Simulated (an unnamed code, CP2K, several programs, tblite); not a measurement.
Energy against volume for an ordered 6-atom cell of ZnCd₂O₃ on the rocksalt lattice (I4/mmm), at fixed shape and fractional coordinates, computed by several methods (PBE and r2SCAN, where shown, with plane waves in the unnamed code); the cell shown is that of r2SCAN. With free coordinates or axes held, a curve is too stiff, and on another method's shape its minimum isn't the method's own volume. The symmetry is I4/mmm (No. 139, tetragonal); a = 3.263 Å, c = 13.565 Å in the conventional setting, 12.04 Å³ an atom. Cd has 6 O at 2.23–2.43 Å; O has 1 Zn at 2.12 Å and 5 Cd at 2.31–2.43 Å; O has 2 Cd at 2.23 Å and 4 Zn at 2.31 Å; Zn has 6 O at 2.12–2.31 Å. Spin-unpolarised throughout. Whether this structure exists isn't addressed. Energies count from each curve's lowest point; fits are third-order Birch-Murnaghan.

```cif
data_structure
_symmetry_space_group_name_H-M 'P 1'
_symmetry_Int_Tables_number 1
_cell_length_a 7.1641
_cell_length_b 7.1641
_cell_length_c 7.1641
_cell_angle_alpha 153.672
_cell_angle_beta 153.672
_cell_angle_gamma 37.576
_cell_volume 72.22
loop_
_atom_site_label
_atom_site_type_symbol
_atom_site_fract_x
_atom_site_fract_y
_atom_site_fract_z
_atom_site_occupancy
Cd1 Cd 0.83537 0.83537 0.00000 1
O1 O 0.65641 0.65641 0.00000 1
Cd2 Cd 0.16463 0.16463 0.00000 1
O2 O 0.00000 0.00000 0.00000 1
Zn1 Zn 0.50000 0.50000 0.00000 1
O3 O 0.34359 0.34359 0.00000 1
```

**Question.** r2SCAN, on the shape of its own relaxed cell, gives

| V (Å³/atom) | E (meV/atom) |
| --- | --- |
| 11.314 | 24.13 |
| 11.675 | 5.68 |
| 12.036 | 0.00 |
| 12.397 | 5.09 |
| 12.758 | 19.27 |

What equilibrium volume and bulk modulus follow?

**Answer.** V₀ = 12.04 Å³ an atom and B₀ = 159 GPa.

**Question.** PBE, on the shape of its own relaxed cell, gives

| V (Å³/atom) | E (meV/atom) |
| --- | --- |
| 11.782 | 21.43 |
| 12.158 | 5.08 |
| 12.534 | 0.00 |
| 12.910 | 4.44 |
| 13.286 | 16.89 |

What equilibrium volume and bulk modulus follow?

**Answer.** V₀ = 12.54 Å³ an atom and B₀ = 135 GPa.

**Question.** PBE/DZVP (CP2K), on the shape of the cell shown, gives
```tsv
V (Å³/atom)	E (meV/atom)
10.592	208.01
11.314	79.20
12.036	16.51
12.758	0.00
13.481	17.50
```
What equilibrium volume and bulk modulus follow?

**Answer.** V₀ = 12.71 Å³ an atom and B₀ = 133 GPa.

GFN2-xTB (tblite), on the shape of the cell shown, as a cluster of 108 atoms at the zone centre:

| V (Å³/atom) | E (meV/atom) |
| --- | --- |
| 10.592 | 0.00 |
| 11.314 | 12.73 |
| 12.036 | 44.38 |
| 12.758 | 90.25 |
| 13.481 | 145.61 |

The lowest point is an end point, so the minimum isn't bracketed.

GFN1-xTB (tblite), on the shape of the cell shown, as a cluster of 108 atoms at the zone centre:
```
V (Å³/atom)  E (meV/atom)
     10.592        370.81
     11.314        222.25
     12.036        117.21
     12.758         45.59
     13.481          0.00
```
The lowest point is an end point, so the minimum isn't bracketed.

Wall-clock times, where recorded: PBE single point in the unnamed code (5 runs, 6 atoms), 3.7 to 4.2 s each on 2 threads; r2SCAN single point in the unnamed code (5 runs, 6 atoms), 16 to 18 s each on 2 threads. They ran on Arm Neoverse V2. The times give a sense of scale, and aren't a controlled comparison. The hosts were shared with other jobs. The unnamed code was a development build.
